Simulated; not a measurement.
BaMg3F8 on the sites of the fluorite structure (relaxed group Cmmm) was relaxed with 3 functionals, cell and atoms free, the symmetry of the start kept (meshes: PBE 4×4×6, r2SCAN 4×4×6, PBEsol 4×4×6). Values at 0 K without nuclear motion; spin polarisation is off, and the phase may be a hypothetical one.

The PBE result:
Space group Cmmm (No. 65). a = 7.913 Å, b = 11.239 Å, c = 3.446 Å, α = 90.00°, β = 90.00°, γ = 90.00°
```
atom  site  symmetry       x       y       z
  Mg    2a       mmm  0.0000  0.0000  0.0000
   F    4j       m2m  0.5000  0.1714  0.5000
   F    4j       m2m  0.5000  0.3944  0.5000
  Mg    4f     ..2/m  0.2500  0.7500  0.5000
   F    8p       ..m  0.7630  0.8630  0.0000
  Ba    2b       mmm  0.5000  0.0000  0.0000
```

It is orthorhombic, Cmmm (No. 65); conventional cell a = 7.913 Å, b = 11.239 Å, c = 3.446 Å, 12.77 Å³ an atom. Mg has 8 F at 2.09–2.43 Å; F has 2 Mg at 2.17 Å and 2 Ba at 2.58 Å; F has 2 Mg at 2.09 Å; Mg has 6 F at 2.14–2.17 Å; F has 3 Mg at 2.14–2.43 Å and 1 Ba at 2.59 Å; Ba has 8 F at 2.58–2.59 Å.

Q: How does the cell change with r2SCAN?

A: a = 7.764 Å, b = 11.131 Å, c = 3.399 Å; the volume differs by -4.2 % from PBE's. Mg is surrounded by 8 F at 2.06–2.38 Å; F is surrounded by 2 Mg at 2.12 Å and 2 Ba at 2.57 Å; F is surrounded by 2 Mg at 2.06 Å (further sites aren't listed).

Q: How does the cell change with PBEsol?

A: a = 7.734 Å, b = 11.061 Å, c = 3.429 Å; the volume differs by -4.3 % from PBE's. Around Mg lie 8 F at 2.08–2.36 Å; around F lie 2 Mg at 2.12 Å and 2 Ba at 2.55 Å; around F lie 4 Mg at 2.08–2.50 Å (further sites aren't listed).

Q: Held at the r2SCAN cell, what mean stress does PBE find, and does its sign point to its own minimum?

A: Yes. PBE +3.65 GPa, and its relaxed volume is +4.4 % from r2SCAN's. Compression counts positive, so a positive stress asks for a larger cell.

Wall time of the runs with 12 atoms in the input: r2SCAN relaxation, 21 s; PBE band structure, 23 s; PBEsol relaxation, 31 s; PBE relaxation, 44 s. They ran on one NVIDIA H100 GPU, with 2 threads of AMD EPYC 7R13 (Zen 3). Each time covers all that its run computed. The hosts were shared, so the times are rough. The program was a development build.
